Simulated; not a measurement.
All numbers below come from an electronic-structure code, DFT PBE, scalar-relativistic, plane waves, PAW. Settings: cutoff 420 eV, Γ-centred meshes spaced at most about 0.3 Å⁻¹, and about 0.25 Å⁻¹ or finer for metals (2π included), Gaussian smearing. Spin is collinear in cells that carry moments; the others ran without spin or lost their moments.

These are static total energies at zero pressure.

Two relaxed structures of CaTi2N2:

A. (no moments) Space group I4/mmm (No. 139), tetragonal, a = 3.023 Å, c = 14.421 Å. Ca is surrounded by 2 N at 2.52 Å, 4 Ca at 3.02 Å and 8 Ti at 3.39 Å; around Ti lie 5 N at 2.06–2.14 Å, 8 Ti at 2.90–3.02 Å and 4 Ca at 3.39 Å; N is surrounded by 5 Ti at 2.06–2.14 Å and 1 Ca at 2.52 Å.

B. (parallel moments up to 0.4 μB) Space group P-3m1 (No. 164), trigonal, a = 3.420 Å, c = 6.591 Å. Around Ca lie 6 N at 2.68 Å and 6 Ti at 3.11 Å; Ti has 3 N at 2.06 Å, 1 N at 2.36 Å, 3 Ti at 2.66 Å and 3 Ca at 3.11 Å; N is surrounded by 3 Ti at 2.06 Å, 1 Ti at 2.36 Å and 3 Ca at 2.68 Å.

Question: Which would you expect to be lower, and how large is the difference?

Answer: A is lower, by 248 meV/atom. A has space group I4/mmm (No. 139), 13.2 Å³/atom and no gap on its mesh; B has space group P-3m1 (No. 164), 13.4 Å³/atom and no gap. Counting N atoms around Ca and Ti (those within 1.25 times the shortest such distance or 1.15 times the sum of covalent radii, 1.27 where that leaves under three; a plus sign parts nearer from farther groups), A has Ca 2, Ti 5 and B has Ca 6, Ti 3+1. Their magnetic states differ too. Both come from invented guesses.

The magnetic state reached may not be the lowest. Cells relaxed within their symmetry can be saddle points. Some types were kept out of the candidates beforehand, so the set may lack a known form.
